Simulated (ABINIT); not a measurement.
TiAs:

```
Ti As
1.0
     0.00000    2.88157    2.88157
     2.88157    0.00000    2.88157
     2.88157    2.88157    0.00000
Ti As
1 1
Direct
  0.00000 0.00000 0.00000
  0.75000 0.75000 0.75000
```

The cell was built by a generator and needn't be a form met in nature.

* Program: ABINIT 10.8.3 (patched build)
* Task: single point
* Functional: PBE
* Potentials or basis: JTH PAW PBE v2.0
* Cutoff: 408 eV
* k mesh: 8 × 8 × 8
* Occupations: fermi-dirac, width 0.05 eV
* Spin: no spin polarisation

On this cell: pressure 0.2 GPa; largest force zero by symmetry; band gap on the k mesh none (metal or under the smearing width).

The same run follows on a disturbed copy (atoms moved at random, drawn with an rms of 0.05 Å):

```
Ti As
1.0
     0.00000    2.88157    2.88157
     2.88157    0.00000    2.88157
     2.88157    2.88157    0.00000
Ti As
1 1
Direct
  0.99738 0.00468 0.99948
  0.75644 0.75369 0.73124
```

Task: What does the disturbed cell give?

Result: The energy (extrapolated to zero smearing) moves by +8.9 meV/atom; pressure 0.3 GPa; largest force 0.575 eV/Å; band gap on the k mesh none (metal or under the smearing width).

Forces in eV/Å, atoms in the order of the input:
```
Ti  -0.467 -0.248  0.226
As   0.467  0.248 -0.226
```

Stress tensor (GPa, compression positive):
```
 0.24  0.96 -1.07
 0.96  0.36 -2.10
-1.07 -2.10  0.36
```

Of two timed runs behind this (PBE single point; inputs of 2 atoms), the shorter took 27 s of wall time and the longer 3.8 min, on one thread of Arm Neoverse V1. Launch command: `abinit run.abi > log 2>&1`. The hosts were shared with other jobs, which can slow a run.
